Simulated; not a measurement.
The cell below belongs to a search over invented structures; it isn't taken from experiment.

Input and command of a plane-wave DFT calculation:

```yaml
crystal:
  lattice:
    - [4.61334881, 0.0, 0.0]
    - [0.0, 4.61334881, 0.0]
    - [0.0, 0.0, 12.9976063247]
  atoms:
    - { symbol: Cd, position: [0.5, 0.0, 0.6115425973] }
    - { symbol: Cd, position: [0.0, 0.5, 0.8700990167] }
    - { symbol: Cd, position: [0.5, 0.0, 0.1299009833] }
    - { symbol: Cd, position: [0.0, 0.5, 0.3884574027] }
    - { symbol: Te, position: [0.0, 0.0, 0.0] }
    - { symbol: Te, position: [0.5, 0.5, 0.2595928813] }
    - { symbol: Te, position: [0.5, 0.5, 0.7404071187] }
    - { symbol: Se, position: [0.0, 0.0, 0.5] }
basis:
  ecutwfc: 420
kpoints:
  mp_grid: { grid: [8, 8, 4] }
hamiltonian:
  xc: pbe
scf:
  occupations: { method: gaussian, width: 0.02 }
output:
  forces: true
  stress: true
  eigenvalues: true
  write_density: true
  write_potential: true
  elf: true
  volumetric_format: npy
relax:
  adjacent_minimum: "off"
  f_tol: 0.01
  max_steps: 80
  cell: { stress_tol: 0.05 }
```

```bash
dft run input.yaml --threads 1 --pin off --max-ram 2560MiB --backend cpu --events-out ev --progress --plain --runs-dir out
```

Processor: Intel(R) Xeon(R) Processor @ 2.50GHz (Skylake/Cascade Lake), 1 thread, on a host shared with other jobs.

**Question.** How long does it run, and how much memory does it take?

**Answer.** About 14 min, peak memory 1 GiB. It solves 87 bands at 45 k points (after reduction by symmetry) with about 5419 plane waves (on the last cell), in 26 SCF iterations over 4 ionic steps.
